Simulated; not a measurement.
Method: DFT PBE, scalar-relativistic, plane waves, PAW. All cells share a 420 eV cutoff and Γ-centred k meshes spaced at most about 0.3 Å⁻¹ (about 0.25 or finer for metals, 2π included). No spin polarisation.

Temperature and zero-point effects are left out.

Compare these two cells of Si₅F, each relaxed at this level.

1.

```cif
data_structure
_symmetry_space_group_name_H-M 'P-6m2'
_symmetry_Int_Tables_number 187
_cell_length_a 2.6768
_cell_length_b 2.6768
_cell_length_c 13.2168
_cell_angle_alpha 90.000
_cell_angle_beta 90.000
_cell_angle_gamma 120.000
_cell_volume 82.02
loop_
_atom_site_label
_atom_site_type_symbol
_atom_site_symmetry_multiplicity
_atom_site_Wyckoff_symbol
_atom_site_fract_x
_atom_site_fract_y
_atom_site_fract_z
_atom_site_occupancy
Si1 Si 2 i 0.66667 0.33333 0.14733 1
Si2 Si 2 g 0.00000 0.00000 0.32577 1
Si3 Si 1 f 0.66667 0.33333 0.50000 1
F1 F 1 a 0.00000 0.00000 0.00000 1
```

2.

```cif
data_structure
_symmetry_space_group_name_H-M 'F-43m'
_symmetry_Int_Tables_number 216
_cell_length_a 7.1262
_cell_length_b 7.1262
_cell_length_c 7.1262
_cell_angle_alpha 90.000
_cell_angle_beta 90.000
_cell_angle_gamma 90.000
_cell_volume 361.89
loop_
_atom_site_label
_atom_site_type_symbol
_atom_site_symmetry_multiplicity
_atom_site_Wyckoff_symbol
_atom_site_fract_x
_atom_site_fract_y
_atom_site_fract_z
_atom_site_occupancy
Si1 Si 16 e 0.12587 0.37413 0.87413 1
Si2 Si 4 c 0.25000 0.25000 0.25000 1
F1 F 4 a 0.00000 0.00000 0.00000 1
```

Problem. Which form is favoured at zero pressure, and by what margin per atom?

Solution. Cell 1 is lower, by 125 meV/atom. Cell 1 has space group P-6m2 (No. 187), 13.7 Å³/atom and no gap on its mesh; cell 2 has space group F-43m (No. 216), 15.1 Å³/atom and no gap. Counting Si atoms around F (those within 1.25 times the shortest such distance or 1.15 times the sum of covalent radii; the shortest distance is added where it is long for a bond), cell 1 has F 6 from 2.5 Å and cell 2 has F 16 from 3.0 Å. Cell 2 holds Si–Si bonds in all directions (shortest 2.50 Å); in cell 1 the shortest Si–Si distance is 2.68 Å, near bonding range too. Even the lower one lies +0.11 eV/atom against the reference forms of the elements (uncorrected), a margin that errors in the energy of the gaseous reference can exceed. In cell 1, Si on a site of symmetry 3m is surrounded by 3 F at 2.49 Å and 9 Si at 2.68–2.82 Å; Si on a second site of symmetry 3m has 12 Si at 2.68–2.82 Å; around F lie 6 Si at 2.49 Å and 6 F at 2.68 Å (long contacts); 1 more site not described. In cell 2, Si on a site of symmetry 3m has 6 Si at 2.50–2.54 Å, 3 F at 2.95 Å and 3 Si at 2.96 Å; Si on a site of symmetry -43m is surrounded by 12 Si at 2.96 Å and 4 F at 3.09 Å; F is surrounded by 16 Si at 2.95–3.09 Å (long contacts). Both come from invented guesses. The lowest form computed isn't among them: it has space group Cmm2 (No. 35), 20.5 Å³/atom and lies 286 meV/atom below the best shown.

No dispersion correction is applied, so the spacing and binding between layers, chains or molecules are poorly described (P-6m2), and this can change margins and order among such cells. Cells relaxed within their symmetry can be saddle points. Some structure types and database cells were kept out of the candidates from the start, so a known form may be missing.
